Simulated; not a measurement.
The calculation used an electronic-structure code, DFT PBE, scalar-relativistic, plane waves, PAW. All cells share a 420 eV cutoff and Γ-centred k meshes spaced at most about 0.3 Å⁻¹ (about 0.25 or finer for metals, 2π included). No spin polarisation.

These are static total energies at zero pressure.

Two relaxed structures of RbS3:

A.

```xyz
4
Lattice="0.0000 3.5792 3.5792 3.5792 0.0000 3.5792 3.5792 3.5792 0.0000" Properties=species:S:1:pos:R:3 pbc="T T T"
Rb    0.0000    0.0000    0.0000
S     3.5792    3.5792    3.5792
S     1.7896    1.7896    1.7896
S     5.3688    5.3688    5.3688
```

B.

```xyz
4
Lattice="-2.1162 2.1162 5.0496 2.1162 -2.1162 5.0496 2.1162 2.1162 -5.0496" Properties=species:S:1:pos:R:3 pbc="T T T"
Rb    0.0000    0.0000    0.0000
S     0.0000    0.0000    5.0496
S     2.1162    0.0000    2.5248
S     0.0000    2.1162    2.5248
```

Question: Which is lower in energy, and by how much?

Answer: B is lower, by 78 meV/atom. A has the BiF3 (D0_3) type, space group Fm-3m (No. 225), 22.9 Å³/atom and no gap on its mesh; B has space group I4/mmm (No. 139), 22.6 Å³/atom and no gap. Counting S atoms around Rb (those within 1.25 times the shortest such distance or 1.15 times the sum of covalent radii; a plus sign parts nearer from farther groups), A has Rb 8+6 and B has Rb 4+8. Even the lower one lies +0.55 eV/atom against the reference forms of the elements (uncorrected), so neither is stable at this level. In A, Rb is surrounded by 8 S at 3.10 Å and 6 S at 3.58 Å; S on a site of symmetry m-3m is surrounded by 8 S at 3.10 Å and 6 Rb at 3.58 Å; S on a site of symmetry -43m has 4 Rb at 3.10 Å, 4 S at 3.10 Å and 6 S at 3.58 Å. In B, around Rb lie 4 S at 2.99 Å and 8 S at 3.29 Å; around S on a site of symmetry 4/mmm lie 4 Rb at 2.99 Å and 8 S at 3.29 Å; S on a site of symmetry -4m2 has 4 S at 2.99 Å, 4 Rb at 3.29 Å and 4 S at 3.29 Å. Both come from invented guesses. The lowest form computed isn't among them: it has the anti-Na3As type, space group P6_3/mmc (No. 194), 32.5 Å³/atom and lies 0.31 eV/atom below the best shown.

In Fm-3m, I4/mmm an odd number of electrons in the primitive cell allows no gap without spin; a larger cell or a magnetic state could open one. A magnetic state wasn't ruled out in cells without spin, among them Fm-3m, I4/mmm. Cells relaxed within their symmetry can be saddle points. Some candidate types were left out of the draw beforehand, so a known form may be missing.
